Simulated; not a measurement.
This is a single-point calculation with a plane-wave code on an ordered 8-atom cell of InGaN2 on the zincblende lattice (Pmn2_1); the level of theory is PBE+SOC. The cell was relaxed beforehand with r2SCAN.

input.yaml:
```yaml
crystal:
  lattice:
    - [3.339248937, 0.0, 0.0]
    - [0.0, 6.7623487099, 0.0]
    - [0.0, 0.0, 4.7263226982]
  atoms:
    - { symbol: Ga, position: [0.0, 0.6156239016, 0.0036496074] }
    - { symbol: "N", position: [0.5, 0.6050395627, 0.7742311391] }
    - { symbol: Ga, position: [0.5, 0.3843760984, 0.5036496074] }
    - { symbol: "N", position: [0.0, 0.3949604373, 0.2742311391] }
    - { symbol: In, position: [0.0, 0.1366622167, 0.0018060079] }
    - { symbol: "N", position: [0.5, 0.1415933483, 0.7203132456] }
    - { symbol: In, position: [0.5, 0.8633377833, 0.5018060079] }
    - { symbol: "N", position: [0.0, 0.8584066517, 0.2203132456] }
kpoints:
  mp_grid: { grid: [8, 4, 6] }
  band_path:
    path:
      - [0.0, 0.0, 0.0]
      - [0.5, 0.0, 0.0]
      - [0.5, 0.5, 0.0]
      - [0.0, 0.5, 0.0]
      - [0.0, 0.0, 0.5]
      - [0.5, 0.0, 0.5]
      - [0.5, 0.5, 0.5]
      - [0.0, 0.5, 0.5]
    npoints: 1
hamiltonian:
  xc: pbe
scf:
  occupations: { method: fermi_dirac, width: 0.02 }
  n_extra_bands: 12
magnetization:
  noncollinear: true
  spin_orbit: true
output:
  forces: true
  stress: true
  eigenvalues: true
```

Run as `dft run input.yaml --threads 4 --pin off --max-ram 6451MiB --backend cpu --events-out ev --progress --plain --runs-dir out`.

Task: It ran on 4 threads of Arm Neoverse V2 (shared host). About how long did it take, and how much host memory at the peak?

Result: About 57 s, with a peak of 1.6 GiB.

Task: Predict the output.

Result: What the program printed (shortened):
```
scf.n_extra_bands = 12 over 72 filled bands (N_el = 72.0): the run solves 84 bands
Pseudopotential: Ga, paw_fr, valence charge 13, recommended cutoff 420 eV (normal)
Pseudopotential: N, paw_fr, valence charge 5, recommended cutoff 420 eV (normal)
Pseudopotential: In, paw_fr, valence charge 13, recommended cutoff 420 eV (normal)
Functional definition: PBE
Crystal: 8 atoms, lattice volume = 106.726 Å³
Basis set: ecut = 420 eV, 2111 PW (Γ)
Symmetry: 4 space group operations + 4 with time reversal
Magnetic group: BNS 31.124 (UNI 222)
k-points: 60 of 192 (time reversal used)
preconditioner: auto → Resta (q_TF=auto, 2.555 Å⁻¹)  ε∞=5.1  [insulator: Δε(μ)=1.239 eV  σ=0.020 eV  ℏωp=30.5 eV]
SCF converged after 10 iterations
Magnetization: |M| = 0.0000 μB,  M = (+0.0000, +0.0000, +0.0000) μB
Free energy (F): -20302.666421 eV
Fermi energy:    9.977704 eV
--- Forces (eV/Å), atoms counted from 1 ---
  atom   1  Ga      0.00000    -0.01255    -0.05374
  atom   2  N       0.00000      0.03738      0.00590
  atom   3  Ga      0.00000      0.01255    -0.05374
  atom   4  N       0.00000    -0.03738      0.00590
  atom   5  In      0.00000    -0.00686      0.03660
  atom   6  N       0.00000    -0.06019      0.01125
  atom   7  In      0.00000      0.00686      0.03660
  atom   8  N       0.00000      0.06019      0.01125
--- Stress (GPa, compression-positive) ---
        4.792568       0.000000       0.000000
        0.000000       4.854217       0.000000
        0.000000       0.000000       4.843985
  P = ⅓ Tr σ = 4.8303 GPa (48.303 kbar)
```
Only the leading digits can be foreseen; the rest is this run's record.

The file bands.tsv (bands near the Fermi energy, numbered from 0, rounded):
```tsv
# k_distance	band_62	band_63	band_64	band_65	band_66	band_67	band_68	band_69	band_70	band_71	band_72	band_73	band_74	band_75	band_76	band_77	band_78	band_79
# fermi_ev = 9.977704
# [0, 0, 0] at k_distance = 0.000000
# [0.5, 0, 0] at k_distance = 0.940808
# [0.5, 0.5, 0] at k_distance = 1.405379
# [0, 0.5, 0] at k_distance = 2.346188
# [0, 0, 0.5] at k_distance = 3.157146
# [0.5, 0, 0.5] at k_distance = 4.097955
# [0.5, 0.5, 0.5] at k_distance = 4.562526
# [0, 0.5, 0.5] at k_distance = 5.503334
# levels_relative_to = fermi_ev
0.000	-1.302	-1.302	-1.035	-1.035	-0.314	-0.314	-0.305	-0.305	-0.176	-0.176	0.160	0.160	2.654	2.654	4.897	4.897	4.930	4.930
0.941	-2.682	-2.682	-2.642	-2.642	-2.578	-2.578	-1.250	-1.250	-1.235	-1.235	2.790	2.790	2.803	2.803	4.839	4.839	4.863	4.863
1.405	-2.723	-2.723	-2.535	-2.535	-2.521	-2.521	-2.176	-2.176	-2.127	-2.127	3.773	3.773	3.805	3.805	4.536	4.536	4.557	4.557
2.346	-1.900	-1.900	-1.355	-1.355	-1.112	-1.112	-0.623	-0.623	-0.208	-0.208	2.363	2.363	2.501	2.501	4.045	4.045	4.604	4.604
3.157	-1.741	-1.741	-1.124	-1.124	-1.124	-1.124	-0.854	-0.854	-0.854	-0.854	2.974	2.974	2.974	2.974	3.876	3.876	3.876	3.876
4.098	-3.471	-3.471	-1.208	-1.208	-1.195	-1.195	-1.123	-1.123	-1.108	-1.108	3.374	3.374	3.374	3.374	5.400	5.400	5.432	5.432
4.563	-2.937	-2.937	-1.953	-1.953	-1.892	-1.892	-1.776	-1.776	-1.741	-1.741	4.801	4.801	4.824	4.824	5.419	5.419	5.446	5.446
5.503	-1.824	-1.824	-1.190	-1.190	-1.190	-1.190	-0.910	-0.910	-0.910	-0.910	3.556	3.556	3.556	3.556	3.948	3.948	3.948	3.948
```
In order the rows are Γ, X, S, Y, Z, U, R, T.

With PBE+SOC the gap is 0.34 eV and direct, at Γ. Edges are sought over the mesh and the listed points. With the atoms held, the mean pressure is +4.83 GPa (compression positive). The largest force is 0.06 eV/Å.

Non-magnetic throughout. Whether this structure exists isn't addressed.
